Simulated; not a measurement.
**(110) slab of zincblende BAs, 15.2 Å thick as cut, bare faces**

How far do the faces relax, and where do the top filled and lowest empty levels lie below the vacuum? Levels of theory: PBEsol and HSE06.

Method: density functional theory, PAW datasets, plane waves.

## (1) The system as built

20 atoms (10 B, 10 As); a = 3.371 Å, b = 4.768 Å, c = 28.171 Å, α = 90.00°, β = 90.00°, γ = 90.00°. All atoms were shaken off their sites by about 0.02 Å along each axis.

Steps to follow: (2) PBEsol relaxation at a 6×4×1 mesh, on 8 threads of Arm Neoverse-V1; (3) HSE06 single point at a 4×3×1 mesh, on 8 threads of Arm Neoverse-V1.

Structure file:

```cif
data_structure
_symmetry_space_group_name_H-M 'P 1'
_symmetry_Int_Tables_number 1
_cell_length_a 3.3714
_cell_length_b 4.7679
_cell_length_c 28.1713
_cell_angle_alpha 90.000
_cell_angle_beta 90.000
_cell_angle_gamma 90.000
_cell_volume 452.84
loop_
_atom_site_label
_atom_site_type_symbol
_atom_site_fract_x
_atom_site_fract_y
_atom_site_fract_z
_atom_site_occupancy
B1 B 0.99455 0.00290 0.70899 1
B2 B 0.99200 0.00042 0.46934 1
B3 B 0.99897 0.99710 0.23081 1
B4 B 0.99891 0.00334 0.59003 1
B5 B 0.00385 0.99303 0.35007 1
B6 B 0.49843 0.50601 0.65036 1
B7 B 0.49827 0.50067 0.41157 1
B8 B 0.50141 0.49995 0.76849 1
B9 B 0.49443 0.50329 0.53093 1
B10 B 0.49834 0.49797 0.29120 1
As1 As 0.99489 0.24679 0.64868 1
As2 As 0.99943 0.24893 0.41005 1
As3 As 0.99446 0.24900 0.76980 1
As4 As 0.99016 0.24952 0.52960 1
As5 As 0.00703 0.25606 0.28981 1
As6 As 0.50393 0.74700 0.59057 1
As7 As 0.50622 0.74565 0.35010 1
As8 As 0.49690 0.75482 0.71060 1
As9 As 0.49018 0.75066 0.47161 1
As10 As 0.50067 0.75448 0.23109 1
```

## (2) PBEsol relaxation in the fixed cell

in.yaml

```yaml
crystal:
  lattice:
    - [2.383941, -2.383941, 0.000000]
    - [0.000000, 0.000000, 4.767882]
    - [-19.920123, -19.920123, 0.000000]
  atoms:
    - { symbol: B, position: [0.994551, 0.002899, 0.708987] }
    - { symbol: B, position: [0.991996, 0.000416, 0.469338] }
    - { symbol: B, position: [0.998966, 0.997100, 0.230809] }
    - { symbol: B, position: [0.998914, 0.003339, 0.590031] }
    - { symbol: B, position: [0.003855, 0.993031, 0.350070] }
    - { symbol: B, position: [0.498432, 0.506012, 0.650364] }
    - { symbol: B, position: [0.498269, 0.500667, 0.411567] }
    - { symbol: B, position: [0.501413, 0.499953, 0.768487] }
    - { symbol: B, position: [0.494429, 0.503287, 0.530932] }
    - { symbol: B, position: [0.498337, 0.497972, 0.291199] }
    - { symbol: As, position: [0.994892, 0.246786, 0.648677] }
    - { symbol: As, position: [0.999434, 0.248927, 0.410053] }
    - { symbol: As, position: [0.994460, 0.248996, 0.769798] }
    - { symbol: As, position: [0.990156, 0.249517, 0.529597] }
    - { symbol: As, position: [0.007029, 0.256060, 0.289809] }
    - { symbol: As, position: [0.503928, 0.746997, 0.590572] }
    - { symbol: As, position: [0.506216, 0.745645, 0.350101] }
    - { symbol: As, position: [0.496899, 0.754824, 0.710600] }
    - { symbol: As, position: [0.490179, 0.750664, 0.471614] }
    - { symbol: As, position: [0.500666, 0.754478, 0.231090] }
kpoints:
  mp_grid: { grid: [6, 4, 1] }
hamiltonian:
  xc: pbesol
scf:
  occupations: { method: fermi_dirac, width: 0.01 }
relax:
  f_tol: 0.03
  max_steps: 80
  escape_saddle: false
  adjacent_minimum: "off"
output:
  forces: true
  eigenvalues: true
  populations: true
```

The run is started by

```bash
$ dft run in.yaml --threads 8 --pin off --max-ram 17100MiB --runs-dir r --events-out ev --progress --plain
```

The program printed:

```text
Pseudopotentials: kind: paw
Functional definition: PBEsol
  exchange = pbesol_x
  correlation = pbesol_c
Crystal: 20 atoms, lattice volume = 452.838 Å³
Basis set: ecut = 420 eV, 8851 PW (Γ), exchange–correlation on 48×64×384 points (8 copies of the dense FFT grid, shifted against one another)
Bands: 110, of which v1, the nominal top of the filled ones, is band 90 counted from 1 (89 counted from 0)
Symmetry: 1 space group operations
Space group: P1 (ITA 1), of the structure as read, at distance tolerance 7.7e-5 Å
k-points: 14 of 24 (time reversal used)
Non-local potential: B, projectors of the file, l = 0: 2, l = 1: 2, l = 2: 1
Non-local potential: As, projectors of the file, l = 0: 2, l = 1: 2, l = 2: 3, l = 3: 1
PAW form: soft (Blöchl's): semilocal exchange-correlation on the pseudo side does not see the compensation charge
PAW frozen core: B, regenerated for the run's functional, and the local potential with it (the file was generated under x = pbe(κ = 0.804, μ = 0.2195149727645171), c = pbe(β = 0.06672455060314922))
PAW frozen core: As, regenerated for the run's functional, and the local potential with it (the file was generated under x = pbe(κ = 0.804, μ = 0.2195149727645171), c = pbe(β = 0.06672455060314922))
PAW one-centre angular grid: B, 110 points (default); XC on 64 Gauss nodes
PAW one-centre angular grid: As, 590 points (default); XC on 64 Gauss nodes
Initial density: superposition of atomic densities (neutral atoms: chi_scale 0, normalization atom), corrected by the library's trained network
Initial wavefunctions: pseudopotential atomic-orbital guess
Functional: x = pbesol(κ = 0.804, μ = 0.12345679012345678), c = pbesol(β = 0.046)
SCF iter   1: F=—  HF=-49652.850745 eV  |F-HF|=—  |Δ(HF+E_count)|=         —  Δρ=8.44e-3  dr2=9.13e-1  ethr=1.77e-3  ⟨swp⟩=6.7  Hψ=5961  notcnv=0  defer=69
preconditioner: auto → Resta (q_TF=auto, 2.339 Å⁻¹)  ε∞=3.4  [insulator: Δε(μ)=0.268 eV  Ē_g=10.048 eV  σ=0.010 eV  W_gap=1.00  n_scr=100 (ndim 8)  ℏωp=15.6 eV  f_vac=0.361  D(μ)=0.00/eV (n_scr^D=0)  ε∞_Penn≈3.4  vacuum switching on, ρ_ref=7.3e-3 e/Å³]
SCF iter   2: F=—  HF=-49652.748470 eV  |F-HF|=—  |Δ(HF+E_count)|=   1.02e-1  Δρ=3.92e-3  dr2=8.03e-1  ethr=5.07e-4  ⟨swp⟩=2.9  Hψ=2090  notcnv=0  defer=195
preconditioner: auto → LDOS  [insulator: Δε(μ)=0.102 eV  Ē_g=10.022 eV  σ=0.010 eV  W_gap=0.99  n_scr=100 (ndim 8)  ℏωp=15.6 eV  f_vac=0.361  D(μ)=0.13/eV (n_scr^D=2)  ε∞_Penn≈3.4  β→1.0]
SCF iter   3: F=—  HF=-49652.703147 eV  |F-HF|=—  |Δ(HF+E_count)|=   4.53e-2  Δρ=2.38e-3  dr2=1.45e-1  ethr=4.46e-4  ⟨swp⟩=2.4  Hψ=1634  notcnv=0  defer=195
SCF iter   4: F=—  HF=-49652.693649 eV  |F-HF|=—  |Δ(HF+E_count)|=   9.50e-3  Δρ=7.91e-4  dr2=1.30e-2  ethr=8.05e-5  ⟨swp⟩=2.2  Hψ=1918  notcnv=0  defer=193
SCF iter   5: F=—  HF=-49652.692564 eV  |F-HF|=—  |Δ(HF+E_count)|=   1.09e-3  Δρ=2.44e-4  dr2=1.10e-3  ethr=7.21e-6  ⟨swp⟩=2.1  Hψ=1878  notcnv=0  defer=193
SCF iter   6: F=—  HF=-49652.692555 eV  |F-HF|=—  |Δ(HF+E_count)|=   8.34e-6  Δρ=1.10e-4  dr2=2.42e-4  ethr=6.11e-7  ⟨swp⟩=2.0  Hψ=1877  notcnv=0  defer=193
SCF iter   7: F=—  HF=-49652.692554 eV  |F-HF|=—  |Δ(HF+E_count)|=   8.45e-7  Δρ=5.83e-5  dr2=7.52e-5  ethr=1.34e-7  ⟨swp⟩=2.0  Hψ=1745  notcnv=0  defer=193
SCF iter   8: F=-49652.692542 eV  HF=-49652.692552 eV  |F-HF|=9.80e-6  |Δ(HF+E_count)|=   2.42e-6  Δρ=2.60e-5  dr2=1.35e-5  ethr=1.25e-8  ⟨swp⟩=12.1  Hψ=7674  notcnv=0
SCF 1 converged in 8 iterations: F = -49652.692542 eV  dr2 = 1.35e-5
relax step   1: F+E_penalty+E_count = -49652.69254224 eV  Δ(F+E_penalty+E_count) = +0.000e0 eV  max|allowed force component| = 1.694e0 eV/Å  Δτ_max = 0.0000 Å  (8 SCF iters, dr2 threshold 2.25e-5 eV, accepted)
Initial density: handed on by an earlier stage of this run
Initial wavefunctions: those handed on with the density
iter 1 solved again at ethr=1.54e-4 eV; its pass at ethr=3.10e-3 eV (dr2=2.78e-1 eV) is discarded
SCF iter   1: F=—  HF=-49653.833091 eV  |F-HF|=—  |Δ(HF+E_count)|=         —  Δρ=7.42e-3  dr2=2.81e-1  ethr=1.54e-4  ⟨swp⟩=1.8  Hψ=4900  notcnv=0  defer=187
preconditioner: auto → Resta (q_TF=auto, 2.339 Å⁻¹)  ε∞=3.4  [insulator: Δε(μ)=0.376 eV  Ē_g=10.078 eV  σ=0.010 eV  W_gap=1.00  n_scr=100 (ndim 8)  ℏωp=15.6 eV  f_vac=0.363  D(μ)=0.00/eV (n_scr^D=0)  ε∞_Penn≈3.4  vacuum switching on, ρ_ref=7.4e-3 e/Å³]
SCF iter   2: F=—  HF=-49653.797270 eV  |F-HF|=—  |Δ(HF+E_count)|=   3.58e-2  Δρ=3.56e-3  dr2=7.22e-2  ethr=1.54e-4  ⟨swp⟩=3.0  Hψ=1844  notcnv=0  defer=187
SCF iter   3: F=—  HF=-49653.794663 eV  |F-HF|=—  |Δ(HF+E_count)|=   2.61e-3  Δρ=1.80e-3  dr2=2.80e-2  ethr=4.01e-5  ⟨swp⟩=2.6  Hψ=1851  notcnv=0  defer=202
SCF iter   4: F=—  HF=-49653.793594 eV  |F-HF|=—  |Δ(HF+E_count)|=   1.07e-3  Δρ=4.40e-4  dr2=1.05e-3  ethr=1.55e-5  ⟨swp⟩=2.6  Hψ=1952  notcnv=0  defer=202
SCF iter   5: F=—  HF=-49653.793751 eV  |F-HF|=—  |Δ(HF+E_count)|=   1.57e-4  Δρ=1.39e-4  dr2=1.30e-4  ethr=5.83e-7  ⟨swp⟩=2.4  Hψ=2076  notcnv=0  defer=202
SCF iter   6: F=-49653.793800 eV  HF=-49653.793812 eV  |F-HF|=1.15e-5  |Δ(HF+E_count)|=   6.11e-5  Δρ=3.72e-5  dr2=2.51e-5  ethr=5.56e-8  ⟨swp⟩=13.1  Hψ=7549  notcnv=0
SCF 2 converged in 6 iterations: F = -49653.793800 eV  dr2 = 2.51e-5
relax step   2: F+E_penalty+E_count = -49653.79380032 eV  Δ(F+E_penalty+E_count) = -1.101e0 eV  max|allowed force component| = 1.090e0 eV/Å  Δτ_max = 0.1942 Å  (6 SCF iters, dr2 threshold 1.00e-4 eV, accepted)
SCF iter   1: F=—  HF=-49654.212603 eV  |F-HF|=—  |Δ(HF+E_count)|=         —  Δρ=6.76e-3  dr2=1.55e-1  ethr=1.29e-3  ⟨swp⟩=3.6  Hψ=3071  notcnv=0  defer=189
preconditioner: auto → Resta (q_TF=auto, 2.339 Å⁻¹)  ε∞=3.4  [insulator: Δε(μ)=0.332 eV  Ē_g=10.060 eV  σ=0.010 eV  W_gap=1.00  n_scr=100 (ndim 8)  ℏωp=15.6 eV  f_vac=0.365  D(μ)=0.00/eV (n_scr^D=0)  ε∞_Penn≈3.4  vacuum switching on, ρ_ref=7.3e-3 e/Å³]
[... from here the SCF cycle lines were not kept, up to the last twenty ...]
relax step   3: F+E_penalty+E_count = -49654.21275619 eV  Δ(F+E_penalty+E_count) = -4.190e-1 eV  max|allowed force component| = 4.423e-1 eV/Å  Δτ_max = 0.1948 Å  (6 SCF iters, dr2 threshold 7.42e-5 eV, accepted)
preconditioner: auto → Resta (q_TF=auto, 2.339 Å⁻¹)  ε∞=3.4  [insulator: Δε(μ)=0.164 eV  Ē_g=10.093 eV  σ=0.010 eV  W_gap=1.00  n_scr=100 (ndim 8)  ℏωp=15.6 eV  f_vac=0.369  D(μ)=0.01/eV (n_scr^D=0)  ε∞_Penn≈3.4  vacuum switching on, ρ_ref=7.4e-3 e/Å³]
preconditioner: auto → LDOS  [insulator: Δε(μ)=0.051 eV  Ē_g=10.083 eV  σ=0.010 eV  W_gap=0.85  n_scr=100 (ndim 8)  ℏωp=15.6 eV  f_vac=0.369  D(μ)=1.37/eV (n_scr^D=6)  ε∞_Penn≈3.4  β→1.0]
SCF iter   4: F=—  HF=-49654.232104 eV  |F-HF|=—  |Δ(HF+E_count)|=   1.64e-4  Δρ=4.13e-4  dr2=4.14e-3  ethr=2.09e-6  ⟨swp⟩=3.0  Hψ=2409  notcnv=0  defer=203
SCF iter   5: F=—  HF=-49654.231496 eV  |F-HF|=—  |Δ(HF+E_count)|=   6.08e-4  Δρ=1.88e-4  dr2=1.19e-3  ethr=2.09e-6  ⟨swp⟩=2.6  Hψ=1928  notcnv=0  defer=203
SCF iter   6: F=—  HF=-49654.231311 eV  |F-HF|=—  |Δ(HF+E_count)|=   1.85e-4  Δρ=5.19e-5  dr2=3.12e-5  ethr=6.59e-7  ⟨swp⟩=2.0  Hψ=1766  notcnv=0  defer=203
SCF iter   7: F=-49654.231303 eV  HF=-49654.231305 eV  |F-HF|=1.53e-6  |Δ(HF+E_count)|=   6.03e-6  Δρ=1.45e-5  dr2=2.66e-6  ethr=1.73e-8  ⟨swp⟩=12.6  Hψ=6868  notcnv=0
SCF 4 converged in 7 iterations: F = -49654.231303 eV  dr2 = 2.66e-6
relax step   4: F+E_penalty+E_count = -49654.23130305 eV  Δ(F+E_penalty+E_count) = -1.855e-2 eV  max|allowed force component| = 2.469e-1 eV/Å  Δτ_max = 0.1158 Å  (7 SCF iters, dr2 threshold 3.22e-5 eV, accepted)
SCF iter   1: F=—  HF=-49654.249077 eV  |F-HF|=—  |Δ(HF+E_count)|=         —  Δρ=2.38e-3  dr2=2.52e-2  ethr=1.51e-4  ⟨swp⟩=3.1  Hψ=2604  notcnv=0  defer=203
preconditioner: auto → Resta (q_TF=auto, 2.339 Å⁻¹)  ε∞=3.4  [insulator: Δε(μ)=0.193 eV  Ē_g=10.082 eV  σ=0.010 eV  W_gap=1.00  n_scr=100 (ndim 8)  ℏωp=15.6 eV  f_vac=0.367  D(μ)=0.00/eV (n_scr^D=0)  ε∞_Penn≈3.4  vacuum switching on, ρ_ref=7.4e-3 e/Å³]
SCF iter   2: F=—  HF=-49654.245032 eV  |F-HF|=—  |Δ(HF+E_count)|=   4.05e-3  Δρ=1.18e-3  dr2=6.51e-3  ethr=1.40e-5  ⟨swp⟩=2.4  Hψ=1956  notcnv=0  defer=203
SCF iter   3: F=—  HF=-49654.244435 eV  |F-HF|=—  |Δ(HF+E_count)|=   5.97e-4  Δρ=5.50e-4  dr2=1.98e-3  ethr=3.62e-6  ⟨swp⟩=3.0  Hψ=1821  notcnv=0  defer=203
SCF iter   4: F=—  HF=-49654.244245 eV  |F-HF|=—  |Δ(HF+E_count)|=   1.90e-4  Δρ=8.76e-5  dr2=6.31e-5  ethr=1.10e-6  ⟨swp⟩=2.0  Hψ=1810  notcnv=0  defer=203
SCF iter   5: F=—  HF=-49654.244245 eV  |F-HF|=—  |Δ(HF+E_count)|=   1.93e-7  Δρ=3.01e-5  dr2=1.03e-5  ethr=5.58e-9  ⟨swp⟩=13.1  Hψ=7629  notcnv=0
SCF iter   6: F=-49654.244246 eV  HF=-49654.244246 eV  |F-HF|=4.41e-8  |Δ(HF+E_count)|=   4.65e-7  Δρ=8.89e-6  dr2=8.24e-7  ethr=5.58e-9  ⟨swp⟩=6.0  Hψ=5545  notcnv=0
SCF 5 converged in 6 iterations: F = -49654.244246 eV  dr2 = 8.24e-7
relax step   5: F+E_penalty+E_count = -49654.24424569 eV  Δ(F+E_penalty+E_count) = -1.294e-2 eV  max|allowed force component| = 1.891e-2 eV/Å  Δτ_max = 0.0448 Å  (6 SCF iters, dr2 threshold 1.00e-5 eV, accepted)
iter 1 solved again at ethr=4.58e-10 eV; its pass at ethr=3.10e-3 eV (dr2=8.25e-7 eV) is discarded
SCF iter   1: F=—  HF=-49654.244219 eV  |F-HF|=—  |Δ(HF+E_count)|=         —  Δρ=8.90e-6  dr2=8.25e-7  ethr=4.58e-10  ⟨swp⟩=1.0  Hψ=3668  notcnv=0
preconditioner: auto → Resta (q_TF=auto, 2.339 Å⁻¹)  ε∞=3.4  [insulator: Δε(μ)=0.211 eV  Ē_g=10.079 eV  σ=0.010 eV  W_gap=1.00  n_scr=100 (ndim 8)  ℏωp=15.6 eV  f_vac=0.367  D(μ)=0.00/eV (n_scr^D=0)  ε∞_Penn≈3.4  vacuum switching on, ρ_ref=7.4e-3 e/Å³]
SCF iter   2: F=—  HF=-49654.244246 eV  |F-HF|=—  |Δ(HF+E_count)|=   2.65e-5  Δρ=5.42e-6  dr2=2.46e-7  ethr=4.58e-10  ⟨swp⟩=2.0  Hψ=1625  notcnv=0
SCF iter   3: F=-49654.244246 eV  HF=-49654.244246 eV  |F-HF|=6.38e-8  |Δ(HF+E_count)|=   1.44e-7  Δρ=3.17e-6  dr2=8.67e-8  ethr=5.56e-11  ⟨swp⟩=4.4  Hψ=4684  notcnv=0
SCF 6 converged in 3 iterations: F = -49654.244246 eV  dr2 = 8.67e-8
relax step   6: F+E_penalty+E_count = -49654.24424605 eV  Δ(F+E_penalty+E_count) = -3.564e-7 eV  max|allowed force component| = 1.895e-2 eV/Å  Δτ_max = 0.0000 Å  (3 SCF iters, accepted)
SCF converged after 3 iterations
Free energy (F): -49654.244246 eV
Harris-Foulkes:  -49654.244246 eV  (|F-HF|=6.38e-8)
Internal energy: -49654.244245 eV  (E = F + TS)
E sigma→0 (E₀):  -49654.244246 eV
Entropy (-TS):   -0.000001 eV (-0.000 meV/atom)
Fermi energy:    4.628085 eV
--- Per-component energies (eV) ---
  E_band       = -3243.646378
  E_kinetic    = 1509.448696
  E_local      = -154370.342304  (includes V_loc(G=0)·N_el)
  E_nonlocal   = -6554.035582
  E_hartree    = 77538.949814
  E_xc         = -1103.035035
  E_vxc        = -1169.543258  (∫ρ·V_xc dr)
  E_paw        = -18697.353321  (= ΣΔE_a)
  E_vpaw       = 2262.938490  (= ΣTr[D̂ρ^β])
  E_aug_tail   = 0.000064  (compensation charges beyond the density's cutoff)
  E_ewald      = 52012.312027
  E_core_change = 9.811396  (= ΣΔE_core)
  E_smearing   = -0.000001  (= −TS)
  E_closure    = -0.000000  (closes the sum)
  Σ components = -49654.244246   (vs F -49654.244246, Δ=0.00e0)
--- Forces (eV/Å), atoms counted from 1 ---
  atom   1  B     -0.00295275     0.00021156    -0.00203375
  atom   2  B     -0.00248082    -0.00379183    -0.00423236
  atom   3  B     -0.00162392    -0.00216353     0.00410618
  atom   4  B      0.01290513     0.01093521     0.00351953
  atom   5  B     -0.00340868    -0.00196399     0.00578671
  atom   6  B      0.00548562     0.00646123     0.00046718
  atom   7  B     -0.00654584    -0.00670756    -0.00152275
  atom   8  B      0.00015464     0.00138631     0.00355584
  atom   9  B      0.00500938     0.00337481     0.00789618
  atom  10  B     -0.00466604    -0.00293102    -0.00370505
  atom  11  As    -0.00957757    -0.00557972     0.01308463
  atom  12  As     0.00411061     0.00316579    -0.00404486
  atom  13  As     0.00221633     0.00049247    -0.01371599
  atom  14  As     0.00272579    -0.00300912    -0.00283316
  atom  15  As     0.01528297     0.01800873    -0.00240984
  atom  16  As    -0.01894736    -0.01800694    -0.00616378
  atom  17  As     0.00542314     0.00758796     0.01496598
  atom  18  As    -0.00379133    -0.00206853     0.00019256
  atom  19  As     0.00456844    -0.00350653     0.00296750
  atom  20  As    -0.00389117    -0.00189693    -0.01599570
  max |Σ_I F_I| component: 1.15e-4 eV/Å
--- Band table (eV; the first three rows and the last of 14) ---
  k-point 0: bands = [... 78 lower levels ..., "2.0769", "2.1311", "2.4085", "3.0688", "3.2633", "3.4355", "3.6456", "4.0713", "4.2716", "4.3591", "4.4698", "4.5260", "5.9705", "6.1165", "6.2282", "6.5160", "6.6728", "7.1024", "7.2519", "7.8115", "7.8190", "7.9916", "8.1414", "8.3208", ... 8 higher levels ...]
  k-point 1: bands = [... 78 lower levels ..., "2.3153", "2.4008", "2.5443", "3.0262", "3.1858", "3.3398", "3.3418", "3.4217", "3.4832", "3.4840", "3.9664", "4.0063", "5.7501", "5.8720", "6.3453", "6.7425", "7.1522", "7.4263", "7.5554", "7.7107", "7.7945", "7.8145", "8.0571", "8.1622", ... 8 higher levels ...]
  k-point 2: bands = [... 78 lower levels ..., "2.3518", "2.3525", "2.4191", "2.4207", "2.6140", "2.6150", "2.6794", "2.6810", "2.8936", "2.8938", "3.5001", "3.5005", "5.5220", "5.5228", "6.7576", "6.7582", "7.4780", "7.4790", "7.5783", "7.5793", "7.9331", "7.9343", "8.3239", "8.3249", ... 8 higher levels ...]
  k-point 13: bands = [... 78 lower levels ..., "0.8091", "0.8106", "1.4334", "1.4349", "1.9425", "1.9451", "2.2889", "2.2906", "2.7512", "2.7517", "3.5263", "3.5266", "5.5875", "5.5878", "7.8018", "7.8034", "8.3009", "8.3033", "8.7030", "8.7048", "9.1469", "9.1477", "9.1712", "9.1724", ... 8 higher levels ...]
--- Relaxed structure (6 steps of the walk, 6 accepted, 0 SCFs on fresh bases) ---
  F+E_penalty+E_count = -49654.24424605 eV   max|allowed force component| = 1.895e-2 eV/Å
  atoms:
    - { symbol: B, position: [0.9984847368155458, 0.00821005890888837, 0.7099675484206893] }
    - { symbol: B, position: [0.9975859094752864, 0.008140260010323612, 0.4703252047097567] }
[... 18 atoms left out; the next input holds them all, rounded ...]
--- Löwdin populations: 20 sites ---
  site symbol       q [e]
     0      B      3.5250
     1      B      3.5793
     2      B      3.2746
     3      B      3.5794
     4      B      3.5657
     5      B      3.5653
     6      B      3.5794
     7      B      3.2748
     8      B      3.5794
     9      B      3.5250
    10     As     14.3874
    11     As     14.3791
    12     As     14.7357
    13     As     14.3815
    14     As     14.3673
    15     As     14.3792
    16     As     14.3872
    17     As     14.3671
    18     As     14.3818
    19     As     14.7357
  spilling = 0.002501 (of n_electrons = 180.000000)
```

Run time: 75 s. Hardware: 8 threads of Arm Neoverse-V1, shared host; peak memory 2.2 GiB.

Recorded steps of the relaxation:

```
accepted step  energy change (eV)  largest force component (eV/Å)  SCF cycles
            1               0.000                           1.694           8
            2              -1.101                           1.090           6
            3              -1.520                           0.442           6
            4              -1.539                           0.247           7
            5              -1.552                           0.019           6
            6              -1.552                           0.019           3
```

Largest shifts, less the median shift:

```
atom  shift (Å)      dx      dy      dz
  B3      0.481  -0.275  -0.280  -0.278
  B8      0.458   0.245   0.253  -0.293
As20      0.200   0.115   0.119  -0.113
As13      0.184  -0.101  -0.126  -0.089
As11      0.049  -0.020  -0.043   0.014
  B5      0.046  -0.034  -0.014   0.028
As19      0.045   0.045   0.003   0.000
  B6      0.042   0.021   0.015  -0.034
```

Bond lengths by pair after relaxation (within a distance cut, which drops stretched bonds):

```csv
pair,count,mean (Å),spread (Å),least,most
As–B,38,2.061,0.027,1.994,2.143
```

Top filled level 4.526 eV, lowest empty level 4.737 eV: 0.21 eV apart at a 6×4×1 mesh.

The top filled level lies 5.08 eV and the lowest empty level 4.87 eV below the vacuum level.

[end of part 1 of 2]
